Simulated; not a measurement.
This input for ZrGeS (PbFCl-type structure) was spoiled on purpose:

```yaml
crystal:
  lattice:
    - [3.6488192823, 0.0, 0.0]
    - [0.0, 3.6488192823, 0.0]
    - [0.0, 0.0, 8.0884640516]
  atoms:
    - { symbol: Zr, position: [0.5, 0.0, 0.2759109948] }
    - { symbol: Zr, position: [0.0, 0.5, 0.7240890052] }
    - { symbol: Ge, position: [0.0, 0.0, 0.0] }
    - { symbol: Ge, position: [0.5, 0.5, 0.0] }
    - { symbol: S, position: [0.5, 0.0, 0.621107376] }
    - { symbol: S, position: [0.0, 0.5, 0.378892624] }
basis:
  ecutwfc: 420
  ecutrho_ratio: 4
kpoints:
  mp_grid: { grid: [8, 8, 4] }
hamiltonian:
  xc: pbe
scf:
  occupations: { method: gaussian, width: 0.05 }
  max_iter: 60
output:
  forces: true
  stress: true
magnetization:
  noncollinear: true
  spin_orbit: true
ENCUT: 0.3
```

Launched as:
```sh
dft run input.yaml --threads 4 --pin off --max-ram 7168MiB --backend cpu --events-out ev --progress --plain --runs-dir out
```

Task: What is wrong with it?

Result: A keyword of another program. Against the sound input: ENCUT: 0.3 (the cap on iterations is only a precaution).

What the program printed:

```
Error: YAML parse error: error: line 29 column 1: unknown field `ENCUT`, expected one of crystal, accuracy, basis, kpoints, hamiltonian, magnetization, projection, total_charge, correlation, batch, efield, external_charges, scf, relax, neb, saddle, md, ramp, phonons, dielectric, real_time, elastic, magnetic_configurations, gw, evaluate, workflow, output, checkpoint, execution
  --> <input>:29:1
   |
```

The input was refused before any iteration. It ran for 0.02 s on 4 threads of Arm Neoverse V1, with other jobs on the host, peak memory 0.023 GiB. The run before the change (PBE with spin–orbit coupling, 420 eV, 8×8×4 mesh) gave:

```tsv
run	P (GPa)	gap on the mesh (eV)	cell moment (μB)	largest force component (eV/Å)
sound	0.0	metal	0.00 (no moment typed)	0.006
```

The start was a prototype's sites filled with these elements; the Crystallography Open Database holds the compound in this structure.
